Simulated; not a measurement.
Crystal: SiO2, fluorite type, 3 atoms in the cell.

The calculation used r²SCAN, all-electron LAPW, point nucleus (development build).

k-mesh 13×13×13 Γ-centred; Fermi–Dirac smearing of 0.1 eV; no spin polarisation.

```tsv
V (Å³/atom)	a (Å)	E − E(min) (meV/atom)	P (GPa)
7.376	4.4566	16.53	16.43
7.617	4.5046	0.53	5.24
7.857	4.5515	0.00	-4.26
8.098	4.5975	12.62	-12.32
8.338	4.6425	36.38	-19.14
```

Fit a third-order Birch–Murnaghan equation of state to the energies.

V₀ = 7.744 Å³/atom (a₀ = 4.530 Å), B₀ = 304 GPa, B₀′ = 4.27.

This cubic structure is a model: it isn't the usual form of the substance at ambient conditions, and such phases are metastable or hypothetical.
